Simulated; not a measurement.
## Trial structures of Te₃MoF: starts and ends

All numbers below come from an electronic-structure code, DFT PBE, scalar-relativistic, plane waves, PAW. All cells share a 420 eV cutoff and Γ-centred k meshes spaced at most about 0.3 Å⁻¹ (about 0.25 or finer for metals, 2π included). Collinear spin in cells that started with moments and kept them past the coarse steps, no spin elsewhere.

Each guess was relaxed in cell and atoms at zero pressure, within the symmetry of its start. These are static total energies at zero pressure. Coordination counts F or Te atoms around Mo (for each partner element, those within 1.25 times its shortest distance or 1.15 times the sum of covalent radii, where it is the nearest in units of that sum or under 1.3; the shortest distance is added where it is long for a bond).

```csv
guess,made from,start group,V start (Å³/atom),end group,V end (Å³/atom),coordination at the end,gap on mesh (eV),largest moment (μB),E over the lowest end (meV/atom)
1,BaZrO3 type,Pm-3m,24.6,Pm-3m (antiperovskite),28.8,Mo 6,0,-,404
2,random cell,P4/mmm,28.8,P4/mmm,37.2,Mo 2,0,3.1,1049
3,TaAgO3 type,Pm-3m,26.5,?,?,?,?,?,?
4,random cell,P4/mmm,30.5,P4/mmm,28.4,Mo 6,0,1.6,0
```

Guess 3 as it starts:

```yaml
crystal:
  lattice:
    - [5.09785, 0.00000, 0.00000]
    - [0.00000, 5.09785, 0.00000]
    - [0.00000, 0.00000, 5.09785]
  atoms:
    - { symbol: Te, position: [0.00000, 0.00000, 0.50000] }
    - { symbol: Te, position: [0.00000, 0.50000, 0.00000] }
    - { symbol: Te, position: [0.50000, 0.00000, 0.00000] }
    - { symbol: Mo, position: [0.50000, 0.50000, 0.50000] }
    - { symbol: F, position: [0.00000, 0.00000, 0.00000] }
```

Task: Fill in the missing row: what does this guess relax into, and where does it rank?

Result: It ends in the antiperovskite type, space group Pm-3m (No. 221), with a = 4.986 Å, 24.8 Å³/atom and no gap, with moments up to 3.6 μB. It lies 0.93 eV/atom over the lowest end, above guess 1 and below guess 2. Counting F or Te atoms around Mo, this end has Mo 12 from 3.5 Å and the lowest (guess 4) has Mo 6. The lowest (guess 4) holds Te–Te nets (shortest 2.94 Å); in this end the shortest Te–Te distance is 3.53 Å.

```
Te Mo F
1.0
     4.98567    0.00000    0.00000
     0.00000    4.98567    0.00000
     0.00000    0.00000    4.98567
Te Mo F
3 1 1
Direct
  0.00000 0.00000 0.50000
  0.00000 0.50000 0.00000
  0.50000 0.00000 0.00000
  0.50000 0.50000 0.50000
  0.00000 0.00000 0.00000
```

Energies over the elements count from the elements' standard structures at the same level (F₂ as a molecule), with no fitted energy shifts.

Task: Is the lowest end bound against the elements?

Result: Yes: its formation energy is −0.28 eV/atom. A negative formation energy is needed for stability but isn't enough: competing phases decide.

These runs have no spin–orbit coupling, which can matter for Te. The reference form of Te is held partly by dispersion forces, which this level lacks. Another magnetic order may lie lower. Cells relaxed within their symmetry can be saddle points. A lower structure may well exist outside this small set. Some candidate types were left out of the draw beforehand, so a known form may be missing.

Cost: 4 of the runs behind this (PBE cell relaxation; inputs of 5 atoms) took 41 s to 3.5 min of wall time each, on one thread of Arm Neoverse V2. Launch command: `dft run input.yaml --threads 1 --pin off --max-ram 2560MiB --backend cpu --events-out ev --progress --plain --runs-dir out`. The hosts were shared with other jobs. The program was a development build.
